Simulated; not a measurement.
GdCl3 (BiF3-type structure)

Method: PBE, scalar-relativistic; collinear spin; PAW, 420 eV, 10×10×10 k-mesh, Gaussian smearing of 0.05 eV. The datasets are the program's generated set soft_2.

```
CELL_PARAMETERS angstrom
0.00000 3.49229 3.49229
3.49229 0.00000 3.49229
3.49229 3.49229 0.00000
ATOMIC_POSITIONS crystal
Gd 0.00000 0.00000 0.00000
Cl 0.50000 0.50000 0.50000
Cl 0.25000 0.25000 0.25000
Cl 0.75000 0.75000 0.75000
```

The start was a prototype's sites filled with these elements. The Crystallography Open Database lists the compound in space group P63/m, so this is a trial structure.

Magnetic state: ferromagnetic, site spin moments Gd 6.88 μB.

The geometry was relaxed with PBE and stays fixed; the gap of the first row includes a band path, the others are on their meshes. A negative pressure means that the level wants a smaller cell.

```csv
level,k-mesh,gap (eV),P (GPa),largest spin moment (μB),f electrons (Löwdin),rough cost (core-min)
PBE,10×10×10,0.74,0.0,6.88,7.17,–
```

(1) And under r²SCAN (10×10×10, 500 eV): gap, the largest spin moment, pressure?

(2) Give the gap, the largest spin moment and the pressure for LDA (10×10×10).

(3) What do the gap, the largest spin moment and the pressure become under PBE with spin–orbit coupling, moments started along [001] (10×10×10)?

(4) And under PBEsol (10×10×10): gap, the largest spin moment, pressure?

1 further run on this cell is left out: an axis equivalent by symmetry, a state in doubt, or a level under which the cell is compressed.

Answers:

(1) Gap 1.61 eV, pressure -1.1 GPa, largest spin moment 6.99 μB; cost roughly 50 core-seconds.

(2) Gap 0.67 eV, pressure -6.2 GPa, largest spin moment 6.87 μB.

(3) Gap 0.52 eV, pressure -0.1 GPa, largest spin moment 6.56 μB; cost of the order of 8 core-minutes. On the Gd 4f shell the spin moment is 6.78 μB and the orbital moment 0.10 μB, parallel to it, 6.88 μB net (projected on atomic orbitals, along the moments' axis).

(4) Gap 0.75 eV, pressure -3.8 GPa, largest spin moment 6.88 μB.

**Reading the ladder.**

To first order a pressure P at this geometry moves the equilibrium volume by ΔV/V ≈ P/B0, with B0 = 60 GPa from PBE's equation of state: r²SCAN −1.15/60.2 = −1.9 %, about 20.9 Å³/atom; PBEsol −3.75/60.2 = −6.2 %, about 20.0 Å³/atom; LDA −6.18/60.2 = −10.3 %, about 19.1 Å³/atom (from 21.30). These are estimates, not relaxations, and those over 6 % overshoot where the cell shrinks, since it stiffens.

The pressures rise from LDA over PBEsol to PBE. The gradient terms favour an uneven density and so weaken the binding; PBEsol's are smaller than PBE's, and LDA has none.

Spin–orbit coupling narrows the gap on the mesh by 0.22 eV: it mixes and splits the levels near the band edges, and the outer parts move into the gap.

Site moments are integrated over atomic spheres, and over Gaussian weights of 0.5 Å with spin–orbit coupling, which catches less, so rows with and without it don't compare exactly; the coupling itself also lowers spin moments.

Semilocal functionals without a U place occupied f levels too high and empty ones too low, so gaps that touch them come out too small.

Levels after the first row that show no cost went on from its state.

Pressures are a third of the stress tensor's trace; costs are rough, on shared cores (Arm Neoverse V2).
